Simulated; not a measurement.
KYSe2, ordered on the rocksalt lattice (R-3m) with 4 atoms a cell, relaxed with r2SCAN: 5 runs in a plane-wave code, each a calculation of independent-particle optics. It is trigonal, R-3m (No. 166); conventional cell a = 4.200 Å, c = 22.831 Å, 29.07 Å³ an atom. Around K lie 6 Se at 3.30 Å; around Y lie 6 Se at 2.89 Å; around Se lie 3 Y at 2.89 Å and 3 K at 3.30 Å. The structure was generated, not taken from experiment, and needn't be the ground state; spin polarisation is off.

```yaml
crystal:
  lattice:
    - [2.10014, 1.21251, 7.61039]
    - [-2.10014, 1.21251, 7.61039]
    - [0.00000, -2.42503, 7.61039]
  atoms:
    - { symbol: K, position: [0.00000, 0.00000, 0.00000] }
    - { symbol: Y, position: [0.50000, 0.50000, 0.50000] }
    - { symbol: Se, position: [0.23543, 0.23543, 0.23543] }
    - { symbol: Se, position: [0.76457, 0.76457, 0.76457] }
```

On meshes this coarse, single peaks can be features of the mesh. No local fields, no excitons; the zone sum runs over the cells of the mesh, and ε∞ includes the bands left out of the spectrum. Up to four peaks are listed, those above 15 % of the tallest and inside the complete range; the four can differ from row to row. Rows marked drawn have settings drawn at random (some not listed).

```json
{"functional": "PBE", "k mesh": "6×6×6", "broadening (eV)": "0.1", "scissors (eV)": "0.00", "range (eV)": "0–14", "settings": "chosen", "direct gap on the mesh before scissors (eV)": "2.73", "ε∞ xx": "6.44", "ε∞ yy": "6.44", "ε∞ zz": "5.61", "complete up to (eV)": "14.0", "tallest peaks of mean ε₂ (eV)": "3.15 5.30 5.50 6.40"}
{"functional": "r2SCAN", "k mesh": "6×6×6", "broadening (eV)": "0.1", "scissors (eV)": "0.00", "range (eV)": "0–14", "settings": "chosen", "direct gap on the mesh before scissors (eV)": "3.17", "ε∞ xx": "5.56", "ε∞ yy": "5.56", "ε∞ zz": "4.98", "complete up to (eV)": "14.0", "tallest peaks of mean ε₂ (eV)": "3.60 5.80 5.95 6.90"}
{"functional": "PBE", "k mesh": "6×6×6", "broadening (eV)": "0.1", "scissors (eV)": "0.97 (to HSE06)", "range (eV)": "0–14", "settings": "chosen", "direct gap on the mesh before scissors (eV)": "2.73", "ε∞ xx": "5.55", "ε∞ yy": "5.55", "ε∞ zz": "4.93", "complete up to (eV)": "14.0", "tallest peaks of mean ε₂ (eV)": "4.15 6.25 6.50 7.35"}
{"functional": "LDA", "k mesh": "6×6×6", "broadening (eV)": "0.05", "scissors (eV)": "1.00", "range (eV)": "0.5–10", "settings": "drawn", "direct gap on the mesh before scissors (eV)": "2.59", "ε∞ xx": "5.79", "ε∞ yy": "5.79", "ε∞ zz": "5.14", "complete up to (eV)": "10.0", "tallest peaks of mean ε₂ (eV)": "4.00 5.20 6.40 7.20"}
{"functional": "PBEsol", "k mesh": "6×6×6", "broadening (eV)": "0.25", "scissors (eV)": "0.00", "range (eV)": "0–10", "settings": "drawn", "direct gap on the mesh before scissors (eV)": "2.65", "ε∞ xx": "6.71", "ε∞ yy": "6.71", "ε∞ zz": "5.80", "complete up to (eV)": "10.0", "tallest peaks of mean ε₂ (eV)": "3.20 6.00"}
```

The fundamental gap is indirect (1.94 eV with PBE on 6×6×6); the table holds the direct one.

Spin-orbit coupling is left out.

Cost: 5 timed runs behind this (inputs of 4 atoms) took 74 s to 3.1 min of wall time each (median 93 s), on 4 threads of Arm Neoverse N1. Launch command: `dft run input.yaml --threads 4 --pin off --max-ram 3686MiB --backend cpu --events-out ev --progress --plain --runs-dir out`. The hosts were shared with other jobs. The program was a development build.
